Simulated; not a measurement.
The calculation used DFT PBE, scalar-relativistic, plane waves, PAW. Each cell gets a short relaxation within its symmetry: 420 eV, a coarse mesh through Γ, smearing of 0.2 eV, at most 16 steps to 0.08 eV/Å and 0.8 GPa. No spin polarisation. Energies are free energies per atom, good to about 0.1 eV/atom between metallic cells, end volumes are rough, and groups of ends are read at 0.1 Å.

Two unrelaxed guesses for LaB6:

Cell 1.

```xyz
7
Lattice="2.9559 -2.7387 0.0000 2.9559 2.7387 0.0000 -0.0354 0.0000 5.6348" Properties=species:S:1:pos:R:3 pbc="T T T"
La    2.9382    1.7490    2.8174
B     2.9559    1.1706    0.0000
B     3.0480   -1.8633    1.7132
B     2.8285   -1.8633    3.9217
B     5.2689    0.1360    4.9281
B     0.6075    0.1360    0.7067
B     2.9559   -1.1302    0.0000
```

Cell 2.

```xyz
7
Lattice="4.1425 0.0000 0.0000 0.0000 4.1425 0.0000 0.0000 0.0000 4.1425" Properties=species:S:1:pos:R:3 pbc="T T T"
La    0.0000    0.0000    0.0000
B     2.0712    2.0712    0.8575
B     2.0712    2.0712    3.2850
B     0.8575    2.0712    2.0712
B     3.2850    2.0712    2.0712
B     2.0712    0.8575    2.0712
B     2.0712    3.2850    2.0712
```

Q: Which is lower as given, and which after relaxing?

A: As given, cell 2 is lower by 1.99 eV/atom. Relaxed, cell 2 is lower by 0.87 eV/atom, so the order holds. Cell 1 goes from C2 at 13.0 Å³/atom to C2 at 12.5 Å³/atom and gains 1.15 eV/atom. Cell 2 goes from Pm-3m at 10.2 Å³/atom to Pm-3m at 10.3 Å³/atom and gains 0.03 eV/atom. The closest pair in cell 1 goes from B–B at 1.35 Å to B–B at 1.53 Å. The closest pair in cell 2 goes from B–B at 1.71 Å to B–B at 1.66 Å. At the end: counting B atoms around La (those within 1.25 times the shortest such distance or 1.15 times the sum of covalent radii, 1.27 where that leaves under three), cell 1 has La 12 and cell 2 has La 24. Cell 1 holds B–B nets (shortest 1.53 Å); cell 2 holds B–B bonds in all directions (shortest 1.66 Å).

Of two of the runs behind this (PBE cell relaxation; inputs of 7 atoms), the shorter needed 3.9 s of wall time and the longer 30 s, on one thread of Intel Xeon 6975P-C (Granite Rapids). Launch command: `dft run input.yaml --threads 1 --pin off --max-ram 2560MiB --backend cpu --events-out ev --progress --plain --runs-dir out`. The hosts were shared, so the times are rough. The program was a development build.
